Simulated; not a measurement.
Theory: DFT PBE, scalar-relativistic, plane waves, PAW, and for the lanthanide a 4f-in-core norm-conserving potential. Plane waves to 690 eV, a 12×12×4 mesh through Γ for the 6-atom cell and 0.10 eV Gaussian smearing; no spin polarisation.

Formation energies are uncorrected and refer to the elements' standard structures at the same level (O₂ as a molecule).

**Question.** Find a candidate hexagonal metal with formula SmInO, with a formation energy near −1.71 eV/atom and about 23 Å³ per atom, in a cell of 6 atoms. Its symmetry should be P6_3mc (No. 186).

**Answer.** SmInO, space group P6_3mc (No. 186). Around Sm lie 3 O at 2.26 Å, 3 In at 3.38 Å, 3 In at 3.67 Å and 6 Sm at 3.82 Å; around In lie 1 O at 2.44 Å, 3 Sm at 3.38 Å, 3 Sm at 3.67 Å, 3 O at 3.77 Å and 6 In at 3.82 Å; O has 3 Sm at 2.26 Å and 1 In at 2.44 Å.

```
Sm In O
1.0
     3.81587    0.00000    0.00000
    -1.90793    3.30464    0.00000
     0.00000    0.00000   11.00747
Sm In O
2 2 2
Direct
  0.00000 0.00000 0.10718
  0.00000 0.00000 0.60718
  0.66667 0.33333 0.34027
  0.33333 0.66667 0.84027
  0.66667 0.33333 0.56199
  0.33333 0.66667 0.06199
```

The volume per atom is 23.13 Å³, the density is 6.73 g/cm³ and the formation energy is −1.71 eV/atom. The gap on the 12×12×4 mesh of the 6-atom cell is 0 eV (a metal).

The structure comes from a generated guess, relaxed at this level; another structure or a mixture of phases may lie lower. Other answers may fit too; this one was computed.

A structure relaxed within its symmetry needn't be a true minimum.

The lanthanide is trivalent by construction, without f bands, f moments or other valences. The reference runs of the other elements, and any phases without the lanthanide, used 420 eV, which shifts energies against them by under 10 meV/atom. The lanthanide's reference is the lowest of its hcp, dhcp and fcc cells.

Wall-clock times with 6 atoms in the input, where recorded: PBE single point, 12 s; PBE cell relaxation (2 runs), 5.2 to 11 min each. They ran on one thread of Intel Xeon at 2.7 GHz. Launch command: `dft run input.yaml --threads 1 --pin off --max-ram 2560MiB --backend cpu --events-out ev --progress --plain --runs-dir out`. This isn't a like-for-like benchmark. The hosts were shared with other jobs. The program was a development build.
